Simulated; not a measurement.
A relaxation computed with an electronic-structure code, from input to last step.

```yaml
crystal:
  lattice:
    - [3.8802360102, 0.0, 0.0]
    - [0.0, 3.8802360102, 0.0]
    - [0.0, 0.0, 3.8802360102]
  atoms:
    - { symbol: Al, position: [0.0, 0.0, 0.0] }
    - { symbol: Pt, position: [0.0, 0.5, 0.5] }
    - { symbol: Pt, position: [0.5, 0.0, 0.5] }
    - { symbol: Pt, position: [0.5, 0.5, 0.0] }
basis:
  ecutwfc: 420
kpoints:
  mp_grid: { grid: [4, 4, 4] }
hamiltonian:
  xc: pbe
scf:
  occupations: { method: gaussian, width: 0.1 }
  lower_state_search: "off"
output:
  forces: true
  stress: true
  eigenvalues: true
relax:
  adjacent_minimum: "off"
  f_tol: 0.04
  max_steps: 70
  cell: { stress_tol: 0.4 }
```

```bash
dft run input.yaml --threads 1 --pin off --max-ram 2560MiB --backend cpu --events-out ev --progress --plain --runs-dir out
```

Method: DFT PBE, scalar-relativistic, plane waves, PAW.

Of 5 frames 5 are shown, positions in Å and forces in eV/Å; the SCF threshold varies from step to step. Steps run on the plane waves of an earlier cell, with a Pulay correction in the pressure. The basis is chosen afresh for the last frame, the zero of the energies, and at times for earlier ones too; energy and pressure step there, also at an unchanged geometry. The mark taken_back stands on steps that the optimiser undid.

```xyz
4
Lattice="3.8802 0.0000 0.0000 0.0000 3.8802 0.0000 0.0000 0.0000 3.8802" Properties=species:S:1:pos:R:3:forces:R:3 pbc="T T T" step=1 free_energy_over_end_meV_per_atom=10.36 pressure_GPa=7.49
Al    0.0000    0.0000    0.0000    0.0000    0.0000    0.0000
Pt    0.0000    1.9401    1.9401    0.0000    0.0000    0.0000
Pt    1.9401    0.0000    1.9401    0.0000    0.0000    0.0000
Pt    1.9401    1.9401    0.0000    0.0000    0.0000    0.0000
4
Lattice="3.9691 0.0000 0.0000 0.0000 3.9691 0.0000 0.0000 0.0000 3.9691" Properties=species:S:1:pos:R:3:forces:R:3 pbc="T T T" step=2 free_energy_over_end_meV_per_atom=14.73 pressure_GPa=-7.67 taken_back
Al    0.0000    0.0000    0.0000    0.0000    0.0000    0.0000
Pt    0.0000    1.9846    1.9846    0.0000    0.0000    0.0000
Pt    1.9846    0.0000    1.9846    0.0000    0.0000    0.0000
Pt    1.9846    1.9846    0.0000    0.0000    0.0000    0.0000
4
Lattice="3.9232 0.0000 0.0000 0.0000 3.9232 0.0000 0.0000 0.0000 3.9232" Properties=species:S:1:pos:R:3:forces:R:3 pbc="T T T" step=3 free_energy_over_end_meV_per_atom=0.33 pressure_GPa=-0.52
Al    0.0000    0.0000    0.0000    0.0000    0.0000    0.0000
Pt    0.0000    1.9616    1.9616    0.0000    0.0000    0.0000
Pt    1.9616    0.0000    1.9616    0.0000    0.0000    0.0000
Pt    1.9616    1.9616    0.0000    0.0000    0.0000    0.0000
4
Lattice="3.9202 0.0000 0.0000 0.0000 3.9202 0.0000 0.0000 0.0000 3.9202" Properties=species:S:1:pos:R:3:forces:R:3 pbc="T T T" step=4 free_energy_over_end_meV_per_atom=0.25 pressure_GPa=-0.01
Al    0.0000    0.0000    0.0000    0.0000    0.0000    0.0000
Pt    0.0000    1.9601    1.9601    0.0000    0.0000    0.0000
Pt    1.9601    0.0000    1.9601    0.0000    0.0000    0.0000
Pt    1.9601    1.9601    0.0000    0.0000    0.0000    0.0000
4
Lattice="3.9202 0.0000 0.0000 0.0000 3.9202 0.0000 0.0000 0.0000 3.9202" Properties=species:S:1:pos:R:3:forces:R:3 pbc="T T T" step=5 free_energy_over_end_meV_per_atom=0.00 pressure_GPa=-0.01
Al    0.0000    0.0000    0.0000    0.0000    0.0000    0.0000
Pt    0.0000    1.9601    1.9601    0.0000    0.0000    0.0000
Pt    1.9601    0.0000    1.9601    0.0000    0.0000    0.0000
Pt    1.9601    1.9601    0.0000    0.0000    0.0000    0.0000
```

The start puts this composition into another compound's structure type, which needn't suit it. At the end the space group is Pm-3m (tolerance 0.05 Å).

Time: 8.9 s on 1 thread of Arm Neoverse V1, on a shared host, peak memory 0.3 GiB.

The k mesh is coarse. Spin–orbit coupling is left out, which can shift energies with elements as heavy as these.